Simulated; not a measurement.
# Sc on Ag(111): change of the work function, part 2 of 5

How does Sc on the fcc site change the work function of Ag(111) as the layer fills?

Plane-wave DFT, PBE-D3(BJ), built-in PAW.

So far, work function, upper face (eV): step 2 (the clean slab) 4.46.

### 3. Adsorbate added, k-mesh 4×4×1, coverage 0.111 ML

System of this step: Sc/Ag(111). The cell holds 37 atoms: 36 Ag and 1 Sc. Cell: a = 8.676 Å, b = 8.676 Å, c = 27.895 Å, α = 90.0°, β = 90.0°, γ = 60.0°. Vacuum lies along c.

The clean slab as it ended is repeated in the plane and the adsorbate is set on one face; the cell's size fixes the coverage, and the k-mesh shrinks with it to keep the sampling density about even. Adsorbate and upper layers relax, since the dipole depends on the height.

input.yaml

```yaml
crystal:
  lattice:
    - [8.6762002052, 1.0e-10, 0.0]
    - [4.3381001025, 7.5138097861, 0.0]
    - [0.0, 0.0, 27.8949877847]
  atoms:
    - { symbol: Ag, position: [0.0, 0.0, 0.322638607] }
    - { symbol: Ag, position: [0.1111111111, 0.1111111111, 0.407290467] }
    - { symbol: Ag, position: [0.2222222222, 0.2222222222, 0.4905142769] }
    - { symbol: Ag, position: [0.0, 0.0, 0.5750100265] }
    - { symbol: Ag, position: [0.0, 0.3333333333, 0.322638607] }
    - { symbol: Ag, position: [0.1111111111, 0.4444444444, 0.407290467] }
    - { symbol: Ag, position: [0.2222222222, 0.5555555556, 0.4905142769] }
    - { symbol: Ag, position: [0.0, 0.3333333333, 0.5750100265] }
    - { symbol: Ag, position: [0.0, 0.6666666667, 0.322638607] }
    - { symbol: Ag, position: [0.1111111111, 0.7777777778, 0.407290467] }
    - { symbol: Ag, position: [0.2222222222, 0.8888888889, 0.4905142769] }
    - { symbol: Ag, position: [0.0, 0.6666666667, 0.5750100265] }
    - { symbol: Ag, position: [0.3333333333, 0.0, 0.322638607] }
    - { symbol: Ag, position: [0.4444444444, 0.1111111111, 0.407290467] }
    - { symbol: Ag, position: [0.5555555556, 0.2222222222, 0.4905142769] }
    - { symbol: Ag, position: [0.3333333333, 0.0, 0.5750100265] }
    - { symbol: Ag, position: [0.3333333333, 0.3333333333, 0.322638607] }
    - { symbol: Ag, position: [0.4444444444, 0.4444444444, 0.407290467] }
    - { symbol: Ag, position: [0.5555555556, 0.5555555556, 0.4905142769] }
    - { symbol: Ag, position: [0.3333333333, 0.3333333333, 0.5750100265] }
    - { symbol: Ag, position: [0.3333333333, 0.6666666667, 0.322638607] }
    - { symbol: Ag, position: [0.4444444444, 0.7777777778, 0.407290467] }
    - { symbol: Ag, position: [0.5555555556, 0.8888888889, 0.4905142769] }
    - { symbol: Ag, position: [0.3333333333, 0.6666666667, 0.5750100265] }
    - { symbol: Ag, position: [0.6666666667, 0.0, 0.322638607] }
    - { symbol: Ag, position: [0.7777777778, 0.1111111111, 0.407290467] }
    - { symbol: Ag, position: [0.8888888889, 0.2222222222, 0.4905142769] }
    - { symbol: Ag, position: [0.6666666667, 0.0, 0.5750100265] }
    - { symbol: Ag, position: [0.6666666667, 0.3333333333, 0.322638607] }
    - { symbol: Ag, position: [0.7777777778, 0.4444444444, 0.407290467] }
    - { symbol: Ag, position: [0.8888888889, 0.5555555556, 0.4905142769] }
    - { symbol: Ag, position: [0.6666666667, 0.3333333333, 0.5750100265] }
    - { symbol: Ag, position: [0.6666666667, 0.6666666667, 0.322638607] }
    - { symbol: Ag, position: [0.7777777778, 0.7777777778, 0.407290467] }
    - { symbol: Ag, position: [0.8888888889, 0.8888888889, 0.4905142769] }
    - { symbol: Ag, position: [0.6666666667, 0.6666666667, 0.5750100265] }
    - { symbol: Sc, position: [0.1111111111, 0.1111111111, 0.677361393] }
kpoints:
  mp_grid: { grid: [4, 4, 1] }
hamiltonian:
  xc: pbe
  dispersion: d3bj
scf:
  occupations: { method: fermi_dirac, width: 0.1 }
  convergence: { dr2_threshold: 1.0e-08 }
efield:
  axis: 3
  dipole_correction: true
  ramp_position: 0.97
  ramp_width: 0.06
relax:
  f_tol: 0.02
  max_steps: 60
  constraints:
    - { sites: [0, 1, 4, 5, 8, 9, 12, 13, 16, 17, 20, 21, 24, 25, 28, 29, 32, 33] }
output:
  bader: true
  write_potential: true
  write_density: true
  volumetric_format: npy
```

The run is started by

```console
> dft run input.yaml --threads 4 --pin off --max-ram 12288MiB --backend cpu --events-out ev --progress --plain --runs-dir out
```

Numbers of over 12 decimals in the logs are rounded to 6 here.

Log:

```text
[...]
Crystal: 37 atoms, lattice volume = 1818.511 Å³
Basis set: ecut = 420 eV, 35595 PW (Γ), exchange–correlation on 120×120×384 points (8 copies of the dense FFT grid, shifted against one another)
Bands: 417, of which v1, the nominal top of the filled ones, is band 348 counted from 1 (347 counted from 0)
Symmetry: 6 space group operations
[...]
k-points: 4 of 16 (time reversal used)
[...]
SCF iter   1: F=—  HF=-275403.772598 eV  |F-HF|=—  |Δ(HF+E_count)|=         —  Δρ=7.04e-3  dr2=6.35e0  ethr=1.77e-3  p=0.524 e·Å  D=5.21e-2 V/Å  ΔV_dip=-1.45 eV  dr2_dipole=2.64e0  V_vac-E_F(+/−)=3.08/4.53 eV  ⟨swp⟩=6.0  Hψ=6374  notcnv=0  defer=138
[...]
SCF iter  11: F=-275403.724643 eV  HF=-275403.724643 eV  |F-HF|=5.65e-9  |Δ(HF+E_count)|=   4.23e-8  Δρ=3.94e-7  dr2=4.44e-9  ethr=1.44e-12  p=0.467 e·Å  D=4.64e-2 V/Å  ΔV_dip=-1.30 eV  dr2_dipole=2.09e-11  V_vac-E_F(+/−)=3.16/4.46 eV  ⟨swp⟩=6.0  Hψ=9899  notcnv=0
SCF 1 converged in 11 iterations: F = -275403.724643 eV  dr2 = 4.44e-9
[...]
relax step   1: F+E_penalty+E_count = -275403.72464349 eV  Δ(F+E_penalty+E_count) = +0.000e0 eV  max|allowed force component| = 1.741e0 eV/Å  Δτ_max = 0.0000 Å  (11 SCF iters, accepted)
[...]
SCF iter  11: F=-275404.091556 eV  HF=-275404.091556 eV  |F-HF|=9.90e-10  |Δ(HF+E_count)|=   2.65e-8  Δρ=2.81e-7  dr2=2.50e-9  ethr=1.44e-12  p=0.490 e·Å  D=4.87e-2 V/Å  ΔV_dip=-1.36 eV  dr2_dipole=9.04e-12  V_vac-E_F(+/−)=3.09/4.45 eV  ⟨swp⟩=8.0  Hψ=8570  notcnv=0
SCF 2 converged in 11 iterations: F = -275404.091556 eV  dr2 = 2.50e-9
relax step   2: F+E_penalty+E_count = -275404.09155584 eV  Δ(F+E_penalty+E_count) = -3.669e-1 eV  max|allowed force component| = 1.708e0 eV/Å  Δτ_max = 0.1947 Å  (11 SCF iters, accepted)
SCF iter   1: F=—  HF=-275404.452177 eV  |F-HF|=—  |Δ(HF+E_count)|=         —  Δρ=2.00e-3  dr2=1.03e-1  ethr=2.85e-4  p=0.490 e·Å  D=4.87e-2 V/Å  ΔV_dip=-1.36 eV  dr2_dipole=1.89e-2  V_vac-E_F(+/−)=3.09/4.45 eV  ⟨swp⟩=4.5  Hψ=3397  notcnv=0  defer=169
[...]
SCF iter  11: F=-275404.441661 eV  HF=-275404.441661 eV  |F-HF|=1.05e-8  |Δ(HF+E_count)|=   2.18e-8  Δρ=2.71e-7  dr2=2.13e-9  ethr=1.44e-12  p=0.512 e·Å  D=5.10e-2 V/Å  ΔV_dip=-1.42 eV  dr2_dipole=5.10e-10  V_vac-E_F(+/−)=3.02/4.45 eV  ⟨swp⟩=8.0  Hψ=9674  notcnv=0
SCF 3 converged in 11 iterations: F = -275404.441661 eV  dr2 = 2.13e-9
relax step   3: F+E_penalty+E_count = -275404.44166069 eV  Δ(F+E_penalty+E_count) = -3.501e-1 eV  max|allowed force component| = 1.380e0 eV/Å  Δτ_max = 0.1959 Å  (11 SCF iters, accepted)
[...]
relax step   4: F+E_penalty+E_count = -275404.65721764 eV  Δ(F+E_penalty+E_count) = -2.156e-1 eV  max|allowed force component| = 6.667e-1 eV/Å  Δτ_max = 0.1922 Å  (11 SCF iters, accepted)
[...]
relax step   5: F+E_penalty+E_count = -275404.76052954 eV  Δ(F+E_penalty+E_count) = -1.033e-1 eV  max|allowed force component| = 2.682e-1 eV/Å  Δτ_max = 0.2000 Å  (11 SCF iters, accepted)
[...]
relax step   6: F+E_penalty+E_count = -275404.77285356 eV  Δ(F+E_penalty+E_count) = -1.232e-2 eV  max|allowed force component| = 2.077e-2 eV/Å  Δτ_max = 0.0791 Å  (10 SCF iters, accepted)
SCF iter   1: F=—  HF=-275404.771051 eV  |F-HF|=—  |Δ(HF+E_count)|=         —  Δρ=8.70e-5  dr2=2.87e-4  ethr=4.79e-7  p=0.503 e·Å  D=5.01e-2 V/Å  ΔV_dip=-1.40 eV  dr2_dipole=2.13e-5  V_vac-E_F(+/−)=3.02/4.41 eV  ⟨swp⟩=3.0  Hψ=2819  notcnv=0  defer=171
[...]
SCF iter   7: F=-275404.772999 eV  HF=-275404.772999 eV  |F-HF|=2.24e-8  |Δ(HF+E_count)|=   1.32e-7  Δρ=4.99e-7  dr2=9.28e-9  ethr=1.44e-12  p=0.504 e·Å  D=5.01e-2 V/Å  ΔV_dip=-1.40 eV  dr2_dipole=3.63e-10  V_vac-E_F(+/−)=3.02/4.41 eV  ⟨swp⟩=8.0  Hψ=9792  notcnv=0
SCF 7 converged in 7 iterations: F = -275404.772999 eV  dr2 = 9.28e-9
relax step   7: F+E_penalty+E_count = -275404.77299912 eV  Δ(F+E_penalty+E_count) = -1.456e-4 eV  max|allowed force component| = 6.117e-3 eV/Å  Δτ_max = 0.0035 Å  (7 SCF iters, accepted)
NSCF: frozen V_eff on 4 k-points
[...]
WARN: The output density's exchange-correlation potential varies sharply where the density is thin. Do not read a vacuum level from v_tot or v_xc, or from such a field of the output density. On a cell that repeats whose density bears no net charge and no dipole along the vacuum's axis use v_es (v_loc + v_h of the components); under efield.dipole_correction with no amplitude use v_es + v_field, which holds any externa [...]
SCF converged after 7 iterations
Free energy (F): -275404.772999 eV
[...]
Internal energy: -275404.235152 eV  (E = F + TS)
E sigma→0 (E₀):  -275404.504076 eV
Entropy (-TS):   -0.537847 eV (-14.536 meV/atom)
Fermi energy:    3.647569 eV
Dipole field:    D = 0.050147 V/Å  (p = 0.503966 e·Å, saw-weighted, corrected)
Work function:   Φ+ = 3.0153 eV   Φ− = 4.4142 eV
[...]
--- Forces (eV/Å), atoms counted from 1 ---
  atom   1  Ag     0.00025608     0.00014785    -0.00676840
  atom   2  Ag    -0.00000000    -0.00000000    -0.06530522
  atom   3  Ag    -0.00041335    -0.00023865    -0.00027625
  atom   4  Ag     0.00044559     0.00025726     0.00283565
  atom   5  Ag     0.00000000    -0.00029569    -0.00676840
  atom   6  Ag     0.03520053     0.02436365     0.01091175
  atom   7  Ag    -0.00034034     0.00019650     0.00041558
  atom   8  Ag     0.00000000    -0.00051453     0.00283565
  atom   9  Ag    -0.01001609     0.00578279     0.00633997
  atom  10  Ag    -0.00349927    -0.04266637     0.01091175
  atom  11  Ag    -0.00000000     0.00047730    -0.00027625
  atom  12  Ag     0.00042417    -0.00024489    -0.00069242
  atom  13  Ag    -0.00025608     0.00014785    -0.00676840
  atom  14  Ag     0.03869980     0.01830273     0.01091175
  atom  15  Ag     0.00000000    -0.00039299     0.00041558
  atom  16  Ag    -0.00044559     0.00025726     0.00283565
  atom  17  Ag     0.00053655     0.00030978     0.01288208
  atom  18  Ag     0.00000000    -0.00000000     0.09435242
  atom  19  Ag     0.00034034     0.00019650     0.00041558
  atom  20  Ag     0.00113345     0.00065440    -0.00081827
  atom  21  Ag     0.00000000    -0.00061955     0.01288208
  atom  22  Ag     0.00349927    -0.04266637     0.01091175
  atom  23  Ag     0.00018868    -0.00010893    -0.00034182
  atom  24  Ag     0.00000000    -0.00130880    -0.00081827
  atom  25  Ag     0.00000000    -0.01156559     0.00633997
  atom  26  Ag    -0.03869980     0.01830273     0.01091175
  atom  27  Ag     0.00041335    -0.00023865    -0.00027625
  atom  28  Ag    -0.00000000     0.00048978    -0.00069242
  atom  29  Ag    -0.00053655     0.00030978     0.01288208
  atom  30  Ag    -0.03520053     0.02436365     0.01091175
  atom  31  Ag    -0.00000000     0.00021786    -0.00034182
  atom  32  Ag    -0.00113345     0.00065440    -0.00081827
  atom  33  Ag     0.01001609     0.00578279     0.00633997
  atom  34  Ag    -0.00000000     0.00000000    -0.12909451
  atom  35  Ag    -0.00018868    -0.00010893    -0.00034182
  atom  36  Ag    -0.00042417    -0.00024489    -0.00069242
  atom  37  Sc    -0.00000000    -0.00000000    -0.00611664
  max |Σ_I F_I| component: 3.49e-5 eV/Å
--- Band table (eV) ---
  k-point 0: bands = [... 344 lower, 2.8925, 2.8925, 2.9762, 3.1069, 3.1069, 3.1837, 3.5014, 4.1903, ... 65 higher]
  k-point 1: bands = [... 344 lower, 2.6548, 2.7432, 2.9498, 3.7033, 3.7397, 3.7538, 4.0532, 4.1372, ... 65 higher]
  k-point 2: bands = [... 344 lower, 3.3052, 3.3372, 3.5826, 3.8032, 3.8275, 3.8838, 3.8925, 4.0887, ... 65 higher]
  k-point 3: bands = [... 344 lower, 3.4538, 3.5695, 3.5808, 3.7197, 3.8291, 3.8660, 3.9456, 4.1349, ... 65 higher]
--- Relaxed structure (7 steps of the walk, 7 accepted, 0 SCFs on fresh bases) ---
  F+E_penalty+E_count = -275404.77299912 eV   max|allowed force component| = 6.117e-3 eV/Å
  atoms:
    - { symbol: Ag, position: [1.1111113280699718e-11, 1.1111113280699722e-11, 0.322639] }
    - { symbol: Ag, position: [0.111111, 0.111111, 0.407290467] }
    - { symbol: Ag, position: [0.222491, 0.222491, 0.490202] }
    - { symbol: Ag, position: [-0.00422545, -0.00422545, 0.573348] }
    - { symbol: Ag, position: [1.1111112030448567e-11, 0.333333, 0.322639] }
    - { symbol: Ag, position: [0.111111, 0.444444, 0.407290467] }
    - { symbol: Ag, position: [0.223140, 0.555096, 0.491850] }
    - { symbol: Ag, position: [-0.00422545, 0.341784, 0.573348] }
    - { symbol: Ag, position: [-2.2222168549745902e-11, 0.666667, 0.322639] }
    - { symbol: Ag, position: [0.111111, 0.777778, 0.407290467] }
    - { symbol: Ag, position: [0.222491, 0.888351, 0.490202] }
    - { symbol: Ag, position: [-0.000186039, 0.666760, 0.576023] }
    - { symbol: Ag, position: [0.333333, 1.1111113280699722e-11, 0.322639] }
    - { symbol: Ag, position: [0.444444, 0.111111, 0.407290467] }
    - { symbol: Ag, position: [0.555096, 0.223140, 0.491850] }
    - { symbol: Ag, position: [0.341784, -0.00422545, 0.573348] }
    - { symbol: Ag, position: [0.333333, 0.333333, 0.322639] }
    - { symbol: Ag, position: [0.444444, 0.444444, 0.407290467] }
    - { symbol: Ag, position: [0.555096, 0.555096, 0.491850] }
    - { symbol: Ag, position: [0.331981, 0.331981, 0.577615] }
    - { symbol: Ag, position: [0.333333, 0.666667, 0.322639] }
    - { symbol: Ag, position: [0.444444, 0.777778, 0.407290467] }
    - { symbol: Ag, position: [0.557319, 0.888007, 0.490035] }
    - { symbol: Ag, position: [0.331981, 0.669372, 0.577615] }
    - { symbol: Ag, position: [0.666667, -2.2222204306928902e-11, 0.322639] }
    - { symbol: Ag, position: [0.777778, 0.111111, 0.407290467] }
    - { symbol: Ag, position: [0.888351, 0.222491, 0.490202] }
    - { symbol: Ag, position: [0.666760, -0.000186039, 0.576023] }
    - { symbol: Ag, position: [0.666667, 0.333333, 0.322639] }
    - { symbol: Ag, position: [0.777778, 0.444444, 0.407290467] }
    - { symbol: Ag, position: [0.888007, 0.557319, 0.490035] }
    - { symbol: Ag, position: [0.669372, 0.331981, 0.577615] }
    - { symbol: Ag, position: [0.666667, 0.666667, 0.322639] }
    - { symbol: Ag, position: [0.777778, 0.777778, 0.407290467] }
    - { symbol: Ag, position: [0.888007, 0.888007, 0.490035] }
    - { symbol: Ag, position: [0.666760, 0.666760, 0.576023] }
    - { symbol: Sc, position: [0.111111, 0.111111, 0.646550] }
--- Bader charges: 37 sites ---
  site symbol  charge [e]  shift [e]
     0     Ag     -0.0193     0.0000
     1     Ag      0.0173     0.0000
     2     Ag      0.0032     0.0000
     3     Ag     -0.3142     0.0000
     4     Ag     -0.0193     0.0000
     5     Ag      0.0206     0.0000
     6     Ag      0.0183     0.0000
     7     Ag     -0.3143     0.0000
     8     Ag     -0.0189     0.0000
     9     Ag      0.0206     0.0000
    10     Ag      0.0032     0.0000
    11     Ag     -0.0259     0.0000
    12     Ag     -0.0193     0.0000
    13     Ag      0.0206     0.0000
    14     Ag      0.0183     0.0000
    15     Ag     -0.3142     0.0000
    16     Ag     -0.0169     0.0000
    17     Ag      0.0201     0.0000
    18     Ag      0.0183     0.0000
    19     Ag     -0.0530     0.0000
    20     Ag     -0.0170     0.0000
    21     Ag      0.0206     0.0000
    22     Ag     -0.0005     0.0000
    23     Ag     -0.0530     0.0000
    24     Ag     -0.0189     0.0000
    25     Ag      0.0206     0.0000
    26     Ag      0.0032     0.0000
    27     Ag     -0.0259     0.0000
    28     Ag     -0.0169     0.0000
    29     Ag      0.0206     0.0000
    30     Ag     -0.0005     0.0000
    31     Ag     -0.0530     0.0000
    32     Ag     -0.0189     0.0000
    33     Ag      0.0082     0.0000
    34     Ag     -0.0004     0.0000
    35     Ag     -0.0259     0.0000
    36     Sc      1.1120     0.0001
  estimated error of the sums over rays = 3.2e-4 e
```

Wall time 17 min (4 threads of Arm Neoverse V1, shared host); peak memory 8.3 GiB; 67 min of CPU time.

Relaxation path:

```
step  energy less that of the first step (eV)  largest force component (eV/Å)
   1                                   0.0000                          1.7414
   2                                  -0.3669                          1.7080
   3                                  -0.7170                          1.3799
   4                                  -0.9326                          0.6667
   5                                  -1.0359                          0.2682
   6                                  -1.0482                          0.0208
   7                                  -1.0484                          0.0061
```

Forces are held to the 6 operations that the run works with; a distortion that breaks them can't arise in this run.

The atoms that moved most (Å):

```
atom      dx      dy      dz  length
Sc37   0.000   0.000  -0.859   0.859
 Ag4  -0.055  -0.032  -0.046   0.079
Ag16   0.055  -0.032  -0.046   0.079
 Ag8   0.000   0.063  -0.046   0.079
Ag20  -0.018  -0.010   0.073   0.075
Ag24   0.000   0.020   0.073   0.075
Ag32   0.018  -0.010   0.073   0.075
Ag15   0.000   0.007   0.037   0.038
```

The relaxed structure:

```cif
data_structure
_symmetry_space_group_name_H-M 'P 1'
_symmetry_Int_Tables_number 1
_cell_length_a 8.6762
_cell_length_b 8.6762
_cell_length_c 27.8950
_cell_angle_alpha 90.000
_cell_angle_beta 90.000
_cell_angle_gamma 60.000
_cell_volume 1818.51
loop_
_atom_site_label
_atom_site_type_symbol
_atom_site_fract_x
_atom_site_fract_y
_atom_site_fract_z
_atom_site_occupancy
Ag1 Ag 0.00000 0.00000 0.32264 1
Ag2 Ag 0.11111 0.11111 0.40729 1
Ag3 Ag 0.22249 0.22249 0.49020 1
Ag4 Ag 0.99577 0.99577 0.57335 1
Ag5 Ag 0.00000 0.33333 0.32264 1
Ag6 Ag 0.11111 0.44444 0.40729 1
Ag7 Ag 0.22314 0.55510 0.49185 1
Ag8 Ag 0.99577 0.34178 0.57335 1
Ag9 Ag 0.00000 0.66667 0.32264 1
Ag10 Ag 0.11111 0.77778 0.40729 1
Ag11 Ag 0.22249 0.88835 0.49020 1
Ag12 Ag 0.99981 0.66676 0.57602 1
Ag13 Ag 0.33333 0.00000 0.32264 1
Ag14 Ag 0.44444 0.11111 0.40729 1
Ag15 Ag 0.55510 0.22314 0.49185 1
Ag16 Ag 0.34178 0.99577 0.57335 1
Ag17 Ag 0.33333 0.33333 0.32264 1
Ag18 Ag 0.44444 0.44444 0.40729 1
Ag19 Ag 0.55510 0.55510 0.49185 1
Ag20 Ag 0.33198 0.33198 0.57761 1
Ag21 Ag 0.33333 0.66667 0.32264 1
Ag22 Ag 0.44444 0.77778 0.40729 1
Ag23 Ag 0.55732 0.88801 0.49004 1
Ag24 Ag 0.33198 0.66937 0.57761 1
Ag25 Ag 0.66667 0.00000 0.32264 1
Ag26 Ag 0.77778 0.11111 0.40729 1
Ag27 Ag 0.88835 0.22249 0.49020 1
Ag28 Ag 0.66676 0.99981 0.57602 1
Ag29 Ag 0.66667 0.33333 0.32264 1
Ag30 Ag 0.77778 0.44444 0.40729 1
Ag31 Ag 0.88801 0.55732 0.49004 1
Ag32 Ag 0.66937 0.33198 0.57761 1
Ag33 Ag 0.66667 0.66667 0.32264 1
Ag34 Ag 0.77778 0.77778 0.40729 1
Ag35 Ag 0.88801 0.88801 0.49004 1
Ag36 Ag 0.66676 0.66676 0.57602 1
Sc37 Sc 0.11111 0.11111 0.64655 1
```

This step gave:

| Quantity | Value |
| --- | --- |
| energy at zero smearing | -275404.5041 eV |
| work function, upper face | 3.015 eV |
| work function, lower face | 4.414 eV |
| dipole along the normal | 0.5040 e·Å |
| step between the vacuum levels | -1.399 eV |

Running mean over 2.361 Å of the planar mean; the ramp of the sawtooth is left out. The electron's electrostatic potential energy less the Fermi level by z:

```
z (Å)  electron's electrostatic potential energy less the Fermi level (eV)
  3.5                                                                 4.41
  4.0                                                                 4.41
  4.5                                                                 4.41
  5.0                                                                 4.41
  5.5                                                                 4.39
  6.0                                                                 4.34
  6.5                                                                 4.16
  7.0                                                                 3.45
  7.5                                                                 1.17
  8.0                                                                -2.28
  8.5                                                                -4.95
  9.0                                                                -5.87
  9.5                                                                -6.02
 10.0                                                                -6.06
 10.5                                                                -6.08
 11.0                                                                -6.10
 11.5                                                                -6.13
 12.0                                                                -6.23
 12.5                                                                -6.29
 13.0                                                                -6.22
 13.5                                                                -6.09
 14.0                                                                -6.05
 14.5                                                                -6.01
 15.0                                                                -5.99
 15.5                                                                -6.00
 16.0                                                                -5.99
 16.5                                                                -5.53
 17.0                                                                -3.66
 17.5                                                               -0.787
 18.0                                                                 1.29
 18.5                                                                 1.89
 19.0                                                                 2.19
 19.5                                                                 2.58
 20.0                                                                 2.84
 20.5                                                                 2.95
 21.0                                                                 2.99
 21.5                                                                 3.00
 22.0                                                                 3.01
 22.5                                                                 3.01
 23.0                                                                 3.01
 23.5                                                                 3.02
 24.0                                                                 3.02
 24.5                                                                 3.02
```

The relaxation took 7 steps and lowered the energy by 1.0 eV; the largest force on the free atoms ends at 0.0061 eV/Å.

The covered face has 3.02 eV, -1.44 eV against the clean one; the bare back face has moved by -0.04 eV, a measure of how thin the slab is.

(Continued in part 3 of 5.)

[Logs are printed without paths, hosts, clocks, repeated set-up lines and the standing remarks that a program may print on its own settings, such as how far it seeks lower states.]

[Hosts, paths, dates, database ids (printed as entryN), source tags and the programs' standing remarks are cut or masked in the printed files.]

[Maps of the electrostatic potential energy from the program leave out the sawtooth potential of an applied field or a dipole correction, so their vacuum need not be flat; planar profiles and work functions include it.]
